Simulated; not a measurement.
## Structure search for ZnCd2Te2S

All numbers below come from DFT PBE, scalar-relativistic, plane waves, PAW. All cells share a 420 eV cutoff and Γ-centred k meshes spaced at most about 0.3 Å⁻¹ (about 0.25 or finer for metals, 2π included). No spin polarisation.

The zero of energy is the elements' standard structures at the same level; no fitted shifts are applied.

All energies are static (0 K, no zero-point motion). The comparison covers the computed candidates alone. Spin–orbit coupling, which can matter for Te, is left out. The zero gap of P4/mmm at 29.2 Å³/atom may come from the functional, which often closes small gaps. The reference forms of S and Te are held partly by dispersion forces, which this level lacks.

Invented guesses were relaxed alike, and ends that match in structure were merged. ΔE counts from the first row. Coordination counts S or Te atoms around Cd and Zn (for each partner element, those within 1.25 times its shortest distance or 1.15 times the sum of covalent radii, where it is the nearest in units of that sum or under 1.3; a plus sign parts groups by distance over the sum of covalent radii; a slash parts the counts of unlike sites). The ends were matched against large subsets of the Crystallography Open Database and the Materials Project, so a missing match doesn't prove that a structure is unreported.

```json
{"#": "1", "reached from": "Dy2ZnCuSi2 type (Pmm2)", "type and space group": "Pmm2 (No. 25)", "atoms": "6", "Å³/atom": "27.0", "coordination": "Zn 6, Cd 5/2+4", "ΔE (meV/atom)": "0", "gap on mesh (eV)": "0.00", "in databases": "no match"}
{"#": "2", "reached from": "random cell", "type and space group": "P4/mmm (No. 123)", "atoms": "6", "Å³/atom": "29.2", "coordination": "Zn 4, Cd 4", "ΔE (meV/atom)": "172", "gap on mesh (eV)": "0.00", "in databases": "no match"}
{"#": "3", "reached from": "random cell", "type and space group": "P4/mmm (No. 123)", "atoms": "6", "Å³/atom": "32.3", "coordination": "Zn 2, Cd 4", "ΔE (meV/atom)": "258", "gap on mesh (eV)": "0.00", "in databases": "no match"}
```

The lowest: Space group Pmm2 (No. 25), orthorhombic, a = 3.819 Å, b = 4.073 Å, c = 10.430 Å. Zn has 6 Te at 2.97–3.00 Å and 1 Cd at 3.06 Å; Cd on its first site has 2 S at 2.48 Å, 1 Zn at 3.06 Å and 4 Te at 3.41 Å; Cd on its second site has 1 S at 2.46 Å and 4 Te at 3.05 Å; Te on its first site is surrounded by 4 Zn at 3.00 Å and 4 Cd at 3.41 Å; S is surrounded by 3 Cd at 2.46–2.48 Å; 1 more site not described. Its energy over the elements is −0.11 eV/atom. Whether it is stable depends on the other phases of the system, which aren't compared here. An observed structure of this formula, if there is one, may be missing.

```yaml
crystal:
  lattice:
    - [3.81874, 0.00000, 0.00000]
    - [0.00000, 4.07308, 0.00000]
    - [0.00000, 0.00000, 10.42963]
  atoms:
    - { symbol: Zn, position: [0.50000, 0.50000, 0.12936] }
    - { symbol: Cd, position: [0.50000, 0.50000, 0.83608] }
    - { symbol: Cd, position: [0.50000, 0.00000, 0.46387] }
    - { symbol: Te, position: [0.00000, 0.00000, 0.02352] }
    - { symbol: Te, position: [0.00000, 0.50000, 0.34706] }
    - { symbol: S, position: [0.50000, 0.00000, 0.70011] }
```

The second: Space group P4/mmm (No. 123), tetragonal, a = 5.361 Å, c = 6.095 Å. Around Zn lie 4 Te at 2.68 Å; Cd is surrounded by 2 S at 2.68 Å and 2 Te at 3.05 Å; around Te lie 2 Zn at 2.68 Å and 2 Cd at 3.05 Å; S has 4 Cd at 2.68 Å. Counting S or Te atoms around Cd and Zn, the first has Zn 6, Cd 5/2+4 and the second has Zn 4, Cd 4. Cells relaxed within their symmetry can be saddle points. Some candidate types were left out of the draw beforehand, so a known form may be missing.
